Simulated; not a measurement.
## Calculated gradients around a point defect for PbS with Sn replacing Pb

Defect: Sn replacing Pb, neutral cell, 24 atoms; a supercell of PbS (space group Cmcm) built from a computed structure from the Materials Project (it need not be an observed phase), with the ions relaxed around the defect (PBE).

```cif
data_SnPb11S12
_symmetry_space_group_name_H-M 'Amm2'
_symmetry_Int_Tables_number 38
_cell_length_a 8.5586
_cell_length_b 12.4797
_cell_length_c 11.9826
_cell_angle_alpha 90.000
_cell_angle_beta 90.000
_cell_angle_gamma 90.000
loop_
_atom_site_label
_atom_site_type_symbol
_atom_site_symmetry_multiplicity
_atom_site_Wyckoff_symbol
_atom_site_fract_x
_atom_site_fract_y
_atom_site_fract_z
Sn Sn 2 b 0.5000 0.5000 0.6994
Pb2 Pb 2 a 0.0000 0.5000 0.7040
Pb3 Pb 4 e 0.5000 0.6680 0.2043
Pb4 Pb 4 d 0.0000 0.6662 0.2005
Pb7 Pb 4 c 0.7446 0.5000 0.9612
Pb9 Pb 8 f 0.7513 0.6668 0.4642
S13 S 2 b 0.5000 0.5000 0.4841
S14 S 2 a 0.0000 0.5000 0.4777
S15 S 4 e 0.5000 0.6667 0.9790
S16 S 4 d 0.0000 0.6677 0.9751
S19 S 4 c 0.7512 0.5000 0.1888
S21 S 8 f 0.7462 0.6642 0.6900
```

One atom of each set is listed; the run and its k-mesh use a cell of 24 atoms with edges of 8.65, 11.98, 8.56 Å.

Method: Kohn–Sham DFT, r2SCAN, plane waves and PAW, scalar-relativistic, 500 eV cutoff, Γ-centred 3×3×2 k-points, Fermi–Dirac smearing 0.01 eV.

C_Q = eQV_zz/h, which is 24.18 MHz for Q = 1 b and V_zz = 10²¹ V/m²; η = (V_xx − V_yy)/V_zz.

Moments used: Q(33S) = -69.40 mb. A dash for C_Q marks nuclei without such a moment.

The last gradient column comes from a run on the pure host: its own cell of 4 atoms at the same lattice, r2SCAN, 8×8×8 k-points, ions relaxed with PBE. Small differences can come from the two k-meshes.

(1) List the sites by distance from the defect with their parameters.

Answers

(1) The run is not spin-polarised.

| site | atoms alike | distance (Å) | to the next image (Å) | V_zz (10²¹ V/m²) | η | C_Q (MHz) | V_zz (η) in the pure host |
| --- | --- | --- | --- | --- | --- | --- | --- |
| Sn | 1 | 0.00 | 8.56 | -17.75 | 0.04 | – | Pb -22.3 (0.12) |
| S13 | 1 | 2.58 | 7.11 | 2.51 | 0.28 | -4.21 | 0.66 (0.70) |
| S21 | 4 | 2.94 | 6.77 | 0.75 | 0.54 | -1.25 | 0.66 (0.70) |
| Pb7 | 2 | 3.77 | 7.17 | -20.5 | 0.07 | – | -22.3 (0.12) |
| S15 | 2 | 3.94 | 4.93 | -0.49 | 0.73 | 0.818 | 0.66 (0.70) |
| Pb9 | 4 | 4.11 | 5.66 | -23.3 | 0.10 | – | -22.3 (0.12) |
| Pb3 | 2 | 4.14 | 6.29 | -24.6 | 0.05 | – | -22.3 (0.12) |
| Pb2 | 1 | 4.28 | 4.28 | -22.1 | 0.14 | – | -22.3 (0.12) |
| S14 | 1 | 5.04 | 5.04 | 0.38 | 0.52 | -0.641 | 0.66 (0.70) |
| S16 | 2 | 5.80 | 5.80 | 0.79 | 0.94 | -1.32 | 0.66 (0.70) |
| Pb4 | 2 | 5.97 | 5.97 | -23.6 | 0.06 | – | -22.3 (0.12) |
| S19 | 2 | 6.25 | 6.48 | -0.34 | 0.67 | 0.571 | 0.66 (0.70) |

Against the pure host, among the host's own atoms, the gradient tensor moves most on Pb3 at 4.14 Å, by 2.61 along its most changed direction (V_zz from -22.3 to -24.6); on S19, the farthest listed (6.25 Å), it moves by 0.47. On S21, S15 and S19 the largest value lies along another axis than in the host, so the two V_zz can't be compared directly.

The impurity has 5 S at 2.58–2.94 Å. Its isomer shift, from the density at the nucleus and a line fitted to measured compounds (rms miss 0.14 mm/s), is 3.46 mm/s against SnO₂, with ΔE_Q = 1.47 mm/s.

The defect repeats with the cell of 24 atoms, so it feels its images. Pb2, S14, S16, Pb4 and S19 lie about as near to a second image as to the first, so V_zz and η there (zeros too) aren't those beside a lone defect. The relaxation keeps the site symmetry mm2 of the start, so the impurity can move only along its axis; a start off the site could end lower. Spin–orbit coupling is left out, which by the program's warning shifts gradients at and beside heavy atoms such as Pb by some per cent, and by up to a factor of two. With these PAW files V_zz is typically within 2 to 3 % of all-electron values, but misses above 10 % occur on Sn. Where η is near 1 the sign of V_zz means little.

Hardware: 1 thread of Arm Neoverse V1 (aarch64; 8 cores open to the job, memory cap 3.0 GiB, no GPU), a shared host with a load of 0.9 a core. Wall time 4.9 min, CPU time 4.9 min, peak memory 2.5 GiB.
